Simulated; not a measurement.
# Zr₃P: from a trial structure to a relaxed crystal

Computed with DFT PBE, scalar-relativistic, plane waves, PAW. Cutoff 420 eV, Γ-centred k mesh, Gaussian smearing, no spin polarisation in the final step.

Zr₃P was placed on the Na3As structure type (P6_3/mmc, No. 194), with P in place of As, Zr in place of Na, at a guessed volume.

```xyz
8
Lattice="4.6556 0.0000 0.0000 -2.3278 4.0318 0.0000 0.0000 0.0000 8.1334" Properties=species:S:1:pos:R:3 pbc="T T T"
Zr    0.0000    0.0000    2.0333
Zr    0.0000    0.0000    6.1000
Zr    0.0000    2.6879    4.7442
Zr    2.3278    1.3439    0.6775
Zr    0.0000    2.6879    7.4559
Zr    2.3278    1.3439    3.3892
P     0.0000    2.6879    2.0333
P     2.3278    1.3439    6.1000
```

Cell and atoms relax at zero pressure; the relaxation can't lower the symmetry of the start. After a coarse first stage the cell is made exact in the group found at 0.06 Å.

The zero of energy is the elements' standard structures at the same level; no fitted shifts are applied.

What does it relax into?

It keeps P6_3/mmc (No. 194). The result has the Na3As structure. Conventional cell: a = 4.722 Å, c = 8.161 Å. Zr on Wyckoff site b (2 atoms of the primitive cell) is coordinated by 3 P at 2.73 Å and 6 Zr at 3.07 Å; Zr on Wyckoff site f (4 atoms of the primitive cell) is coordinated by 1 P at 2.66 Å, 7 Zr at 2.84–3.07 Å and 3 P at 3.07 Å; P has 5 Zr at 2.66–2.73 Å and 6 Zr at 3.07 Å.

```xyz
8
Lattice="4.7218 0.0000 0.0000 -2.3609 4.0892 0.0000 0.0000 0.0000 8.1609" Properties=species:S:1:pos:R:3 pbc="T T T"
Zr    0.0000    0.0000    2.0402
Zr    0.0000    0.0000    6.1207
Zr    0.0000    2.7262    4.7016
Zr    2.3609    1.3631    0.6211
Zr    0.0000    2.7262    7.5398
Zr    2.3609    1.3631    3.4593
P     0.0000    2.7262    2.0402
P     2.3609    1.3631    6.1207
```

What are its volume, energy, density and gap?

The volume per atom is 19.70 Å³, the density is 6.42 g/cm³ and the energy over the elements is -0.46 eV/atom. The gap on the 12×12×6 mesh is 0 eV (a metal).

The final run used a 12×12×6 mesh on its 8-atom cell and 0.10 eV smearing. The k mesh leaves about 4 meV/atom of noise in metals. A structure relaxed within its symmetry needn't be a true minimum. The steps took roughly 4 core-minutes in all.

Hardware for the timed run behind this: one thread of Arm Neoverse V1. The host was shared, and the program was a development build.
